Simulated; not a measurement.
## Si3Bi2Te2: a bulk modulus from differences

It was reached by relaxing an invented guess, and it needn't be the stable form of this composition.

Theory: DFT PBE, scalar-relativistic, plane waves, PAW. The final run on the 7-atom cell used 420 eV, a Γ-centred 12×12×2 mesh, 0.10 eV smearing and no spin polarisation.

```
Si Bi Te
1.0
     4.03751    0.00000    0.00000
    -2.01876    3.49659    0.00000
     0.00000    0.00000   14.93271
Si Bi Te
3 2 2
Direct
  0.00000 0.00000 0.42241
  0.00000 0.00000 0.57759
  0.00000 0.00000 0.00000
  0.33333 0.66667 0.66772
  0.66667 0.33333 0.33228
  0.33333 0.66667 0.10368
  0.66667 0.33333 0.89632
```

The cell was set to several volumes, with shape and atoms relaxed at each where symmetry leaves them free. Pressure is positive in compression, and energies count from the lowest row. No row has a gap on its mesh.

```
row  V (Å³/atom)  P (GPa)  ΔE (meV/atom)
  1       26.502     4.50           39.8
  2       27.406     2.82           19.2
  3       28.309        ?              ?
  4       29.213     0.57            1.5
  5       30.116     0.00            0.0
  6       31.020    -0.22            0.7
  7       31.923    -0.30            2.2
  8       33.128    -0.37            4.8
```

**Question.** Find B = −V·ΔP/ΔV from rows 4 and 6 and from rows 1 and 2, and from the two its slope B′ and its value B0 at zero pressure.

**Answer.** Rows 4 and 6 give −(29.213 + 31.020)/2 × (-0.22 − (0.57))/(31.020 − 29.213) = 13.2 GPa at a mean pressure of 0.17 GPa. Rows 1 and 2 give −(26.502 + 27.406)/2 × (2.82 − (4.50))/(27.406 − 26.502) = 50.1 GPa at a mean pressure of 3.66 GPa. So B′ = (50.1 − 13.2)/(3.66 − (0.17)) = 10.57 and B0 = 13.2 − 10.57 × (0.17) = 11.4 GPa. A third-order Birch–Murnaghan fit to all the energies gives B0 = 12.8 GPa and B′ = 20.6.

**Question.** Estimate the pressure and energy of row 3.

**Answer.** From row 5, V0 = 30.116 × (1 + (0.00)/11.4) = 30.116 Å³/atom. Murnaghan's form P = (B0/B′)·[(V0/V)^B′ − 1] gives (11.4/10.57) × [(30.116/28.309)^10.57 − 1] = 1.00 GPa; the computed pressure is 1.51 GPa, so the estimate is off by -0.51 GPa. The work of compression from row 4, with the mean of the two pressures, gives ΔE = 1.5 + (1.00 + 0.57)/2 × (29.213 − 28.309)/160.2 × 1000 = 5.9 meV/atom (1 eV/Å³ = 160.2 GPa); the computed value is 7.1 meV/atom.

Weakly bound directions are ill-defined at this level, which has no dispersion term. Spin–orbit coupling, which can matter for Bi and Te, is left out. All volumes keep the k mesh of the relaxed cell. A later test with randomly moved atoms came back to the same energy, though modes that don't fit the test's cell weren't probed.

Wall times with 7 atoms in the input, where recorded: PBE cell relaxation (2 runs), 46 s to 2.6 min each; PBE fixed-volume relaxation (7 runs), 1.7 to 2.3 min each. They ran on one thread of Intel Xeon Platinum 8488C (Sapphire Rapids). Launch command: `dft run input.yaml --threads 1 --pin off --max-ram 2560MiB --backend cpu --events-out ev --progress --plain --runs-dir out`. This isn't a like-for-like benchmark. The hosts were shared, so the times are rough. The program was a development build.
